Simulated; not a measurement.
Computed with DFT PBE, scalar-relativistic, plane waves, PAW. All cells share a 420 eV cutoff and Γ-centred k meshes spaced at most about 0.3 Å⁻¹ (about 0.25 or finer for metals, 2π included). No spin polarisation.

All energies are static (0 K, no zero-point motion).

Two forms of SiB₂ were relaxed alike.

1.

```
Si B
1.0
     2.98316    0.00000    0.00000
    -1.49158    2.58349    0.00000
     0.00000    0.00000    7.91543
Si B
2 4
Direct
  0.00000 0.00000 0.00000
  0.00000 0.00000 0.50000
  0.33333 0.66667 0.25000
  0.66667 0.33333 0.75000
  0.00000 0.00000 0.25000
  0.00000 0.00000 0.75000
```

2.

```
Si B
1.0
     2.95768    0.00000    0.00000
     0.00000    4.76682    0.00000
     0.00000    0.00000    3.73651
Si B
2 4
Direct
  0.50000 0.50000 0.13211
  0.00000 0.00000 0.86789
  0.50000 0.69716 0.61477
  0.50000 0.30284 0.61477
  0.00000 0.19716 0.38523
  0.00000 0.80284 0.38523
```

**Question.** Which would you expect to be lower, and how large is the difference?

**Answer.** Cell 2 is lower, by 27 meV/atom. Cell 1 has space group P6_3/mmc (No. 194), 10.2 Å³/atom and no gap on its mesh; cell 2 has space group Pmmn (No. 59), 8.8 Å³/atom and no gap. Counting B atoms around Si (those within 1.25 times the shortest such distance or 1.15 times the sum of covalent radii), cell 1 has Si 2 and cell 2 has Si 8. Cell 1 and cell 2 both hold B–B nets. The denser one is the lower, and pressure would at first widen the difference. Even the lower one lies +0.47 eV/atom against the reference forms of the elements (uncorrected), so neither is stable at this level. In cell 1, Si has 2 B at 1.98 Å; around B on its first site lie 3 B at 1.72 Å; B on its second site is surrounded by 3 B at 1.72 Å and 2 Si at 1.98 Å. In cell 2, around Si lie 4 B at 2.03–2.15 Å and 4 B at 2.27 Å; around B lie 3 B at 1.78–1.88 Å, 2 Si at 2.03–2.15 Å and 2 Si at 2.27 Å. Both come from invented guesses. The lowest form computed isn't among them: it has space group R3m (No. 160), 10.7 Å³/atom and lies 57 meV/atom below the best shown.

For metals, differences of a few meV/atom aren't resolved. Cells relaxed within their symmetry can be saddle points. Some candidate types were left out of the draw beforehand, so a known form may be missing.
